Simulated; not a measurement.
**Structures of Na3AlAs2: which is lowest?**

Plane-wave DFT with scalar-relativistic PAW potentials, cutoff 420 eV, Γ-centred meshes chosen by cell and gap, Gaussian smearing with energies taken to zero width. Every cell was relaxed (cell and atoms) in a run of its own, within the symmetry of its start. Functional: PBE.

Relaxed structures (starts from databases or built by putting these elements on another compound's sites):
A. P6/mmm, 6 atoms in the computed cell, a = 5.760 Å, c = 4.820 Å; sites (symmetry × multiplicity) Na mmm × 3, Al 6/mmm × 1, As -6m2 × 2; start: built
B. P-3m1, 6 atoms in the computed cell, a = 4.650 Å, c = 6.648 Å; sites (symmetry × multiplicity) Na -3m. × 1 + 3m. × 2, Al -3m. × 1, As 3m. × 2; start: built

Rank them by energy. Could pressure change the order?

| structure | group | E − E(lowest) (meV/atom) | V (Å³/atom) | gap on mesh (eV) |
| --- | --- | --- | --- | --- |
| B | P-3m1 | 0.0 | 20.75 | 0.00 |
| A | P6/mmm | 250 | 23.08 | 0.00 |

B is lowest, 250 meV/atom under A. The lowest is also the densest of these, so pressure wouldn't bring one of the others in at first order. Other structures may lie lower than all of these, and vibrations aren't counted.

Run times: two timed runs behind this (PBE cell relaxation; inputs of 6 atoms) needed 1.9 min of wall time each, on one thread of Arm Neoverse V1. Launch command: `dft run input.yaml --threads 1 --pin off --max-ram 2560MiB --backend cpu --events-out ev --progress --plain --runs-dir out`. The hosts were shared, so the times are rough. The program was a development build.
